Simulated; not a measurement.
Theory: DFT PBE, scalar-relativistic, plane waves, PAW. Cutoff 420 eV, Γ-centred meshes of about 0.25 Å⁻¹ or finer for metals and 0.3 Å⁻¹ for insulators (2π included), Gaussian smearing. No spin polarisation.

Relaxed structures of Si2WC3, with energies over the first row. Coordination counts C atoms around Si and W (those within 1.25 times the shortest such distance or 1.15 times the sum of covalent radii; a plus sign parts nearer from farther groups).

```tsv
#	form	sites	V (Å³/atom)	coordination	ΔE (meV/atom)
1	P3m1	Si 1a, 1b; W 1a; C 1b, 1a, 1b	10.6	Si 4, W 3+3	0
2	Cmc2_1	Si 8b; W 4a; C 8b, 4a	11.2	Si 4, W 4+1	167
```

A further structure, relaxed alike:

Space group Imm2 (No. 44). a = 3.054 Å, b = 9.632 Å, c = 4.642 Å, α = 90.00°, β = 90.00°, γ = 90.00°
```tsv
atom	site	symmetry	x	y	z
Si	4d	m..	0.0000	0.3330	0.0039
W	2a	mm2	0.0000	0.0000	0.9731
C	4d	m..	0.0000	0.1805	0.7406
C	2b	mm2	0.5000	0.0000	0.2879
```

Question: Place it among the others.

Answer: It is the highest, 179 meV/atom above row 1, with space group Imm2 (No. 44) and 11.4 Å³/atom. Counting C atoms around Si and W, this cell has Si 4, W 4 and row 1 has Si 4, W 3+3. Around Si lie 4 C at 1.89–1.91 Å; W is surrounded by 4 C at 2.05–2.11 Å; C on a site of symmetry m is surrounded by 3 Si at 1.89–1.91 Å and 1 W at 2.05 Å; C on a site of symmetry mm2 is surrounded by 2 Si at 1.90 Å and 2 W at 2.11 Å.

Even the lowest cell shown lies +0.14 eV/atom against the elements' standard structures at this level. For metals, differences of a few meV/atom aren't resolved. Spin–orbit coupling, which can matter for W, is left out. With atoms moved at random, row 1 came back. Row 2 and the further cell had no clear such test and can be saddle points. Some types were kept out of the candidates beforehand, so the set may lack a known form.

Wall-clock times, where recorded: PBE cell relaxation (3 runs, 6 to 12 atoms), 22 s to 2.4 min each on one thread; PBE phonon run, 4.8 min on 3 threads. They ran on Intel Xeon 6975P-C (Granite Rapids). Launch command of the longest: `dft run input.yaml --threads 3 --pin off --max-ram 7680MiB --backend cpu --events-out ev --progress --plain --runs-dir out`. The times give a sense of scale, and aren't a controlled comparison. The hosts were shared with other jobs. The program was a development build.
